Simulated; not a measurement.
Computed with an electronic-structure code, DFT PBE, scalar-relativistic, plane waves, PAW. Cutoff 420 eV, Γ-centred meshes of about 0.25 Å⁻¹ or finer for metals and 0.3 Å⁻¹ for insulators (2π included), Gaussian smearing. Collinear spin where magnetic atoms keep a moment.

All energies are static (0 K, no zero-point motion).

Compare these two cells of KTi4Zn2, each relaxed at this level.

A. (no moments)

```cif
data_structure
_symmetry_space_group_name_H-M 'P-4m2'
_symmetry_Int_Tables_number 115
_cell_length_a 3.8733
_cell_length_b 3.8733
_cell_length_c 10.6265
_cell_angle_alpha 90.000
_cell_angle_beta 90.000
_cell_angle_gamma 90.000
_cell_volume 159.42
loop_
_atom_site_label
_atom_site_type_symbol
_atom_site_symmetry_multiplicity
_atom_site_Wyckoff_symbol
_atom_site_fract_x
_atom_site_fract_y
_atom_site_fract_z
_atom_site_occupancy
K1 K 1 b 0.50000 0.50000 0.00000 1
Ti1 Ti 2 g 0.50000 0.00000 0.30471 1
Ti2 Ti 1 c 0.50000 0.50000 0.50000 1
Ti3 Ti 1 d 0.00000 0.00000 0.50000 1
Zn1 Zn 2 g 0.50000 0.00000 0.69588 1
```

B. (no moments)

```cif
data_structure
_symmetry_space_group_name_H-M 'Pmmm'
_symmetry_Int_Tables_number 47
_cell_length_a 3.8319
_cell_length_b 4.0103
_cell_length_c 10.4512
_cell_angle_alpha 90.000
_cell_angle_beta 90.000
_cell_angle_gamma 90.000
_cell_volume 160.60
loop_
_atom_site_label
_atom_site_type_symbol
_atom_site_symmetry_multiplicity
_atom_site_Wyckoff_symbol
_atom_site_fract_x
_atom_site_fract_y
_atom_site_fract_z
_atom_site_occupancy
K1 K 1 d 0.50000 0.00000 0.50000 1
Ti1 Ti 1 b 0.50000 0.00000 0.00000 1
Ti2 Ti 1 e 0.00000 0.50000 0.00000 1
Ti3 Ti 2 t 0.50000 0.50000 0.80811 1
Zn1 Zn 2 q 0.00000 0.00000 0.19551 1
```

**Question.** Which arrangement of the elements on these sites is preferred, and by what margin?

**Answer.** A is lower, by 42 meV/atom. The two share one framework of sites and differ in which element sits where. A has space group P-4m2 (No. 115), 22.8 Å³/atom and no gap on its mesh; B has space group Pmmm (No. 47), 22.9 Å³/atom and no gap. Counting all near atoms (those within 1.25 times the shortest distance at each site; a slash parts the counts of unlike sites), A and B both have K 12, Ti 8/12, Zn 8. Even the lower one lies +0.16 eV/atom against the reference forms of the elements (uncorrected), so neither is stable at this level. Both come from trial cells of a structure search, whose lowest cell (P4mm, 23.1 Å³/atom) lies 19 meV/atom below the lower of the two.

A magnetic state wasn't ruled out in cells without spin, among them Pmmm. Trial moments fell under 0.15 μB along the way in P-4m2; another start might hold them. With atoms moved at random, A and B came back.

Wall time of the runs with 7 atoms in the input, where recorded: PBE single point (2 runs), 18 to 30 s each; PBE cell relaxation (3 runs), 1.8 to 4 min each. They ran on one thread of Intel Xeon 6975P-C (Granite Rapids). Launch command: `dft run input.yaml --threads 1 --pin off --max-ram 2560MiB --backend cpu --events-out ev --progress --plain --runs-dir out`. The times give a sense of scale, and aren't a controlled comparison. The hosts were shared, and the program was a development build.
